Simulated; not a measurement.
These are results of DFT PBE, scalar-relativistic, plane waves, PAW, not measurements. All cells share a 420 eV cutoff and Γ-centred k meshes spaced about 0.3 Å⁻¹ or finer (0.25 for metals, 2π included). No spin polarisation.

These are static total energies at zero pressure.

Two forms of Zr3PdSe4 were relaxed alike.

A.

```xyz
8
Lattice="3.3752 0.0000 0.0000 0.0000 3.3752 0.0000 0.0000 0.0000 13.3293" Properties=species:S:1:pos:R:3 pbc="T T T"
Zr    1.6876    1.6876    3.1808
Zr    1.6876    1.6876    6.6647
Zr    1.6876    1.6876   10.1485
Pd    1.6876    1.6876    0.0000
Se    0.0000    0.0000   11.5792
Se    0.0000    0.0000    1.7502
Se    0.0000    0.0000    5.0251
Se    0.0000    0.0000    8.3043
```

B.

```xyz
16
Lattice="7.2213 0.0000 0.0000 -3.6107 6.2538 0.0000 0.0000 0.0000 7.1725" Properties=species:S:1:pos:R:3 pbc="T T T"
Zr    1.8053    3.1269    0.0000
Zr    1.8053    3.1269    3.5863
Zr   -1.8053    3.1269    3.5863
Zr   -1.8053    3.1269    0.0000
Zr    3.6107    0.0000    0.0000
Zr    3.6107    0.0000    3.5863
Pd    0.0000    0.0000    3.5863
Pd    0.0000    0.0000    0.0000
Se    0.0000    4.1692    5.3794
Se   -1.7961    5.2062    1.7931
Se    5.4067    1.0476    5.3794
Se    0.0000    2.0953    1.7931
Se    3.6107    4.1586    5.3794
Se    1.7961    5.2062    1.7931
Se    1.8146    1.0476    5.3794
Se    3.6107    2.0846    1.7931
```

Question: Which form is favoured at zero pressure, and by what margin per atom?

Answer: B is lower, by 84 meV/atom. A has Zr and Pd ordered on caesium chloride sites, space group P4/mmm (No. 123), 19.0 Å³/atom and no gap on its mesh; B has space group P6_3/mmc (No. 194), 20.2 Å³/atom and no gap. Counting Se atoms around Pd and Zr (those within 1.25 times the shortest such distance or 1.15 times the sum of covalent radii, 1.27 where that leaves under three), A has Zr 8, Pd 8 and B has Zr 6, Pd 6. The lower one is the more open, so pressure narrows the difference. In A, Zr on a site of symmetry 4mm has 4 Se at 2.78 Å, 4 Se at 3.02 Å, 1 Pd at 3.18 Å and 5 Zr at 3.38–3.48 Å; around Pd lie 8 Se at 2.96 Å, 2 Zr at 3.18 Å and 4 Pd at 3.38 Å; Se on its first site is surrounded by 4 Zr at 2.78 Å, 4 Pd at 2.96 Å and 6 Se at 3.27–3.50 Å; 2 more sites not described. In B, Zr has 6 Se at 2.75 Å; Pd is surrounded by 6 Se at 2.76 Å; Se on a site of symmetry -6m2 has 6 Zr at 2.75 Å; 1 more site not described. Both come from trial cells of a structure search, whose lowest cell (P-6m2, 20.3 Å³/atom) lies 33 meV/atom below the lower of the two.

Trial moments fell under 0.15 μB along the way in P4/mmm; another start might hold them. Cells relaxed within their symmetry can be saddle points. Some candidate types were left out of the draw beforehand, so a known form may be missing.

Wall-clock times, where recorded: PBE single point (2 runs, 8 atoms), 45 to 46 s each; PBE cell relaxation (3 runs, 8 to 16 atoms), 3 to 7.8 min each. They ran on one thread of Arm Neoverse V2. Launch command: `dft run input.yaml --threads 1 --pin off --max-ram 2560MiB --backend cpu --events-out ev --progress --plain --runs-dir out`. The times give a sense of scale, and aren't a controlled comparison. The hosts were shared, and the program was a development build.
